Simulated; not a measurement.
## As3Se: from a guess to a relaxed structure

All numbers below come from DFT PBE, scalar-relativistic, plane waves, PAW. Cutoff 420 eV, Gaussian smearing, Γ-centred meshes. Cell and atoms relax first on a coarse mesh, the cell is then made exact in the group found at 0.06 to 0.08 Å, and last on a converged mesh; the steps can't lower the symmetry of their start. No spin polarisation.

Recipe of this trial structure of As3Se: species swapped into a database cell of BiI3 (P-31m, No. 162), with Se on the Bi sites and As on the I sites. The dimensions are guesses.

```
As Se
1.0
     6.45071    0.00000    0.00000
    -3.22536    5.58648    0.00000
     0.00000    0.00000    6.09391
As Se
6 2
Direct
  0.34154 0.00000 0.75118
  0.00000 0.34154 0.75118
  0.00000 0.65846 0.24882
  0.65846 0.65846 0.75118
  0.65846 0.00000 0.24882
  0.34154 0.34154 0.24882
  0.66667 0.33333 0.00000
  0.33333 0.66667 0.00000
```

Energies over the elements count from the elements' standard structures at the same level, with no fitted energy shifts.

Q: Which structure results?

A: The symmetry stays P-31m (No. 162). The volume per atom shrinks by 13.6 %, from 27.5 to 23.7 Å³. The shortest distance goes from 2.61 Å (As–Se) to 2.52 Å (As–As). The ratio c/a of the conventional cell changes by a factor of 0.80. Conventional cell: a = 6.612 Å, c = 5.013 Å. As has 3 As at 2.52–2.67 Å and 2 Se at 2.82 Å; around Se lie 6 As at 2.82 Å.

```
As Se
1.0
     6.61189    0.00000    0.00000
    -3.30595    5.72607    0.00000
     0.00000    0.00000    5.01320
As Se
6 2
Direct
  0.34214 0.00000 0.64092
  0.00000 0.34214 0.64092
  0.00000 0.65786 0.35908
  0.65786 0.65786 0.64092
  0.65786 0.00000 0.35908
  0.34214 0.34214 0.35908
  0.66667 0.33333 0.00000
  0.33333 0.66667 0.00000
```

Q: How does it come out in energy, and is it a metal?

A:

* Energy over the elements: +0.10 eV/atom
* Gap on the 6×6×6 mesh of the 8-atom cell: 0 eV (a metal)

The separate elements lie lower, so it is unstable against them.

The last run used Gaussian smearing of 0.10 eV. The reference forms of As and Se are held partly by dispersion forces, which this level lacks. A structure relaxed within its symmetry needn't be a true minimum. Another cell of the same search, in P2_1/m, lies 60 meV/atom lower, so this cell isn't the stable form at this level.

Cost: 3 of the runs behind this (PBE cell relaxation; inputs of 8 atoms) took 2.8 to 5.3 min of wall time each, on 1 to 4 threads of AMD EPYC 7571. Launch command of the longest: `dft run input.yaml --threads 1 --pin off --max-ram 2560MiB --backend cpu --events-out ev --progress --plain --runs-dir out`. The hosts were shared, and the program was a development build.
